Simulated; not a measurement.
Level of theory: DFT PBE, scalar-relativistic, plane waves, PAW. All cells share a 420 eV cutoff and Γ-centred k meshes spaced at most about 0.3 Å⁻¹ (about 0.25 or finer for metals, 2π included). No spin polarisation.

Each guess is relaxed in cell and atoms at zero pressure, on a coarse mesh first where it starts far from rest and then on a converged one. The steps can't lower the symmetry of the start, but it can rise. Energies are static (0 K, no zero-point motion).

Two unrelaxed guesses for SiSe₄:

A.

```yaml
crystal:
  lattice:
    - [-3.42872, 3.42872, 3.42872]
    - [3.42872, -3.42872, 3.42872]
    - [3.42872, 3.42872, -3.42872]
  atoms:
    - { symbol: Si, position: [0.00000, 0.00000, 0.00000] }
    - { symbol: Se, position: [0.34960, 0.34960, 0.34960] }
    - { symbol: Se, position: [0.65040, 0.00000, 0.00000] }
    - { symbol: Se, position: [0.00000, 0.00000, 0.65040] }
    - { symbol: Se, position: [0.00000, 0.65040, 0.00000] }
```

B.

```yaml
crystal:
  lattice:
    - [-3.55323, 3.55323, 2.21299]
    - [3.55323, -3.55323, 2.21299]
    - [3.55323, 3.55323, -2.21299]
  atoms:
    - { symbol: Si, position: [0.00000, 0.00000, 0.00000] }
    - { symbol: Se, position: [0.60000, 0.20000, 0.80000] }
    - { symbol: Se, position: [0.80000, 0.60000, 0.40000] }
    - { symbol: Se, position: [0.40000, 0.80000, 0.20000] }
    - { symbol: Se, position: [0.20000, 0.40000, 0.60000] }
```

**Question.** Do they relax into the same structure? If not, which is lower?

**Answer.** No. A ends lower, by 58 meV/atom. A: I-43m at 32.2 Å³/atom → I-43m at 25.3 Å³/atom; B: I4/m at 22.4 Å³/atom → I4/m at 26.7 Å³/atom. Counting Se atoms around Si (those within 1.25 times the shortest such distance or 1.15 times the sum of covalent radii, 1.27 where that leaves under three), the end of A and the end of B both have Si 4. The end of B holds Se–Se chains (shortest 2.59 Å); in the end of A the shortest Se–Se distance is 3.24 Å. End of A. Conventional cell: a = 6.323 Å. Si is surrounded by 4 Se at 2.32 Å; Se has 1 Si at 2.32 Å. End of B. Conventional cell: a = 7.555 Å, c = 4.681 Å. Si has 4 Se at 2.43 Å; around Se lie 1 Si at 2.43 Å and 2 Se at 2.59 Å.

Ends held by symmetry can be saddle points. Even the lowest of the cells shown lies +0.22 eV/atom against the elements. Weakly bound directions are ill-defined at this level, which has no dispersion term (I-43m), and this can change margins and order among such cells. Some structure types and database cells were kept out of the candidates from the start, so a known form may be missing.
